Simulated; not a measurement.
## What a trial cell of CoTe3 relaxes into

The calculation used DFT r2SCAN, scalar-relativistic, plane waves, PAW. Cutoff 500 eV, Γ-centred k mesh, Gaussian smearing, collinear spin, first started from parallel moments.

CoTe3 was placed on the Cu3Au (L1_2) structure type (Pm-3m, No. 221), with Co in place of Au, Te in place of Cu, at a guessed volume.

```yaml
crystal:
  lattice:
    - [4.73639, 0.00000, 0.00000]
    - [0.00000, 4.73639, 0.00000]
    - [0.00000, 0.00000, 4.73639]
  atoms:
    - { symbol: Co, position: [0.00000, 0.00000, 0.00000] }
    - { symbol: Te, position: [0.00000, 0.50000, 0.50000] }
    - { symbol: Te, position: [0.50000, 0.00000, 0.50000] }
    - { symbol: Te, position: [0.50000, 0.50000, 0.00000] }
```

Steps on the 10×10×10 mesh (4 atoms). 3 of 4 steps are shown, and the free energy counts from the last. Trial steps that were taken back and renewals of the plane-wave basis can be among the rows.

| step | ΔF (meV/atom) | V (Å³/atom) | P (GPa) |
| --- | --- | --- | --- |
| 1 | 2.2 | 26.56 | -1.12 |
| 2 | -0.1 | 25.81 | 0.28 |
| 4 | 0.0 | 25.96 | -0.02 |

A final relaxation ran on a 10×10×10 mesh. The relaxed crystal, Pm-3m (No. 221):

```
Co Te
1.0
     4.70024    0.00000    0.00000
     0.00000    4.70024    0.00000
     0.00000    0.00000    4.70024
Co Te
1 3
Direct
  0.00000 0.00000 0.00000
  0.00000 0.50000 0.50000
  0.50000 0.00000 0.50000
  0.50000 0.50000 0.00000
```

```
Volume per atom          : 25.96 Å³
Density                  : 7.06 g/cm³
Energy over the elements : 0.85 eV/atom
Gap on the 10×10×10 mesh : 0 eV (a metal)
Net moment per atom      : 0.53 μB
Largest site moment      : 2.14 μB
```

Formation energies are uncorrected and refer to the elements' standard structures at the same level.

The final run used a 10×10×10 mesh on its 4-atom cell and 0.10 eV smearing. The k mesh leaves about 4 meV/atom of noise in metals. Spin–orbit coupling is left out. The magnetic state reached may not be the lowest.

A structure relaxed within its symmetry needn't be a true minimum.

Cost: 2 runs of about 14 core-minutes in all, on Intel Xeon Processor @ 2.50GHz (Skylake/Cascade Lake) (shared hosts).